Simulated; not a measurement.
Theory: DFT PBE, scalar-relativistic, plane waves, PAW. Several structures of Mg2Te3O were relaxed, and the powder pattern of one of them was computed from 10° to 70° in 2θ (λ = 1.5406 Å; lines under 1 % are left out).

Cu Kα1 powder pattern (kinematic, no thermal factors).
```
2θ (°)  relative intensity
 11.42                  19
 17.16                  16
 22.95                  82
 28.80                   4
 28.88                   8
 29.46                  71
 31.15                  30
 33.79                 100
 34.73                   6
 37.20                  14
 40.75                   6
 41.24                  21
 41.30                  50
 41.73                   3
 42.99                   3
 45.03                   6
 45.77                  17
 46.89                  10
 47.77                  44
 50.71                  23
 51.13                   3
 53.18                   1
 55.03                   6
 59.41                   8
 59.65                   1
 59.83                  16
 60.16                   1
 61.13                   1
 62.74                   2
 64.24                  16
 64.95                  17
 66.34                   1
 67.61                  13
 67.74                   1
 67.78                   1
 68.09                  13
 69.00                   6
 69.48                   3
```

Question: Which structure gives it?
A.

Space group P4mm (No. 99). a = 3.089 Å, b = 3.089 Å, c = 15.487 Å, α = 90.00°, β = 90.00°, γ = 90.00°
| atom | site | symmetry | x | y | z |
| --- | --- | --- | --- | --- | --- |
| Mg | 1a | 4mm | 0.0000 | 0.0000 | 0.1072 |
| Mg | 1b | 4mm | 0.5000 | 0.5000 | 0.4753 |
| Te | 1a | 4mm | 0.0000 | 0.0000 | 0.6170 |
| Te | 1a | 4mm | 0.0000 | 0.0000 | 0.3322 |
| Te | 1b | 4mm | 0.5000 | 0.5000 | 0.8587 |
| O | 1b | 4mm | 0.5000 | 0.5000 | 0.1096 |

B.

Space group Cmmm (No. 65). a = 7.530 Å, b = 11.727 Å, c = 4.353 Å, α = 90.00°, β = 90.00°, γ = 90.00°
```json
{"atom": "Mg", "site": "4h", "symmetry": "2mm", "x": "0.7293", "y": "0.0000", "z": "0.5000"}
{"atom": "Te", "site": "4j", "symmetry": "m2m", "x": "0.5000", "y": "0.8148", "z": "0.5000"}
{"atom": "Te", "site": "2a", "symmetry": "mmm", "x": "0.0000", "y": "0.0000", "z": "0.0000"}
{"atom": "O", "site": "2d", "symmetry": "mmm", "x": "0.0000", "y": "0.0000", "z": "0.5000"}
```

C.

Space group R-3m:H (No. 166). a = 9.299 Å, b = 9.299 Å, c = 7.400 Å, α = 90.00°, β = 90.00°, γ = 120.00°
```tsv
atom	site	symmetry	x	y	z
Mg	6c	3m	0.0000	0.0000	0.7421
Te	9d	.2/m	0.8333	0.1667	0.1667
O	3b	-3m	0.0000	0.0000	0.5000
```

D.

Space group P-4m2 (No. 115). a = 3.587 Å, b = 3.587 Å, c = 11.817 Å, α = 90.00°, β = 90.00°, γ = 90.00°
```
atom  site  symmetry       x       y       z
  Mg    2g      2mm. 0.5000  0.0000  0.7974
  Te    2g      2mm. 0.5000  0.0000  0.3313
  Te    1a      -4m2  0.0000  0.0000  0.0000
   O    1b      -4m2  0.5000  0.5000  0.0000
```

Answer: A. Its strongest line, at 2θ = 33.79°, has d = λ/(2 sin θ) = 2.651 Å and is the (1 0 3) reflection of the conventional P4mm cell with a = 3.089 Å, c = 15.487 Å. The others have their strongest lines at 25.7° (B); 25.2° (C); 29.1° (D).

The cells needn't be stable.
